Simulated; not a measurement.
# LaGa₂: pressure and energy above given cell against volume ratio

Results calculated with an electronic-structure code, not measured. Plane-wave density functional theory, PAW datasets, Gaussian smearing 0.05 eV: equation of state, the given zero-pressure cell scaled in volume with shape and atoms relaxed.

The cell before it is scaled or strained (space group P6/mmm, No. 191):
```
CELL_PARAMETERS angstrom
4.28520 0.00000 0.00000
-2.14260 3.71110 0.00000
0.00000 0.00000 4.39470
ATOMIC_POSITIONS crystal
La 0.00000 0.00000 0.00000
Ga 0.33330 0.66670 0.50000
Ga 0.66670 0.33330 0.50000
```

Settings of every row: functional PBE; exact exchange fraction 0; fraction rule fixed; exchange screening 0 Å⁻¹; dispersion D3(BJ); spin treatment none; moment partition spheres; spin axis none; wave cutoff 420 eV; k mesh 8x8x6.

Atom hubbard u: 0 on all atoms.

Limits: no spin-orbit coupling, which matters for these elements.

```
row  volume ratio  V (Å³/atom)  pressure (GPa)  energy above given cell (meV per atom)
  1          0.96       22.364            3.14                                    8.95
  2          0.98        22.83            1.52                                    2.22
  3             1       23.296            0.02                                       0
  4          1.02       23.762               ?                                       ?
  5          1.04       24.227           -2.53                                    7.56
```

Question: what pressure and energy above given cell should row 4 give?

Worked fit of pressure. Take u = (V_r/V)^(2/3) − 1 with V_r = 23.063 Å³ an atom, which is twice the finite (Eulerian) strain; such expansions in the strain, on which the Birch-Murnaghan equation of state is built, carry the rest volume and the bulk modulus. The shown rows have u = 0.02073, 0.00679, -0.00668, -0.03229. Least squares give pressure = 0.751 + 110.03 × u + 259.5 × u² GPa; a straight line predicts inner rows, each left out in turn, worse (root mean square 0.12 against 0.02 GPa). The rows lie off it by 0.00, 0.01, -0.01, 0.00. The pressure vanishes at u = -0.0069, or V = 23.31 Å³ an atom, and there the bulk modulus with shape and atoms relaxed is B = −V dP/dV = (2/3)(1 + u) dP/du = 70.5 GPa. The withheld row has u = -0.01971, so the fit gives 0.751 + 110.03 × (-0.01971) + 259.5 × (-0.01971)² = -1.32 GPa.

The calculation gave -1.33 GPa. The fit lies 0.01 GPa (0.18 % of the column's range) above it, one unit of the last digit.

Worked fit of energy above given cell. Take u = (V_r/V)^(2/3) − 1 with V_r = 23.063 Å³ an atom, which is twice the finite (Eulerian) strain; such expansions in the strain, on which the Birch-Murnaghan equation of state is built, carry the rest volume and the bulk modulus. The shown rows have u = 0.02073, 0.00679, -0.00668, -0.03229. Least squares give energy above given cell = 0.568 + 161.75 × u + 11713.3 × u² meV per atom; a straight line predicts inner rows, each left out in turn, worse (root mean square 5.1 against 0.027 meV per atom). The rows lie off it by 0.00, 0.01, -0.01, 0.00. Its lowest point lies at u = -0.0069, or V = 23.3 Å³ an atom, and the curvature there gives the bulk modulus with shape and atoms relaxed, B = (4/9)(1 + u)² E″(u)/V = 70.6 GPa. The withheld row has u = -0.01971, so the fit gives 0.568 + 161.75 × (-0.01971) + 11713.3 × (-0.01971)² = 1.93 meV per atom.

The calculation gave 1.94 meV per atom. The fit lies 0.01 meV per atom (0.11 % of the column's range) below it, one unit of the last digit.

Timing: 5 of the runs behind this (inputs of 3 atoms) took 3.5 to 3.9 s of wall time each (median 3.7 s), on 4 threads of Arm Neoverse V1. Launch command: `dft run input.yaml --threads 4 --pin off --max-ram 6144MiB --backend cpu --events-out ev --progress --plain --runs-dir out`. The hosts were shared, so the times are rough. The program was a development build.
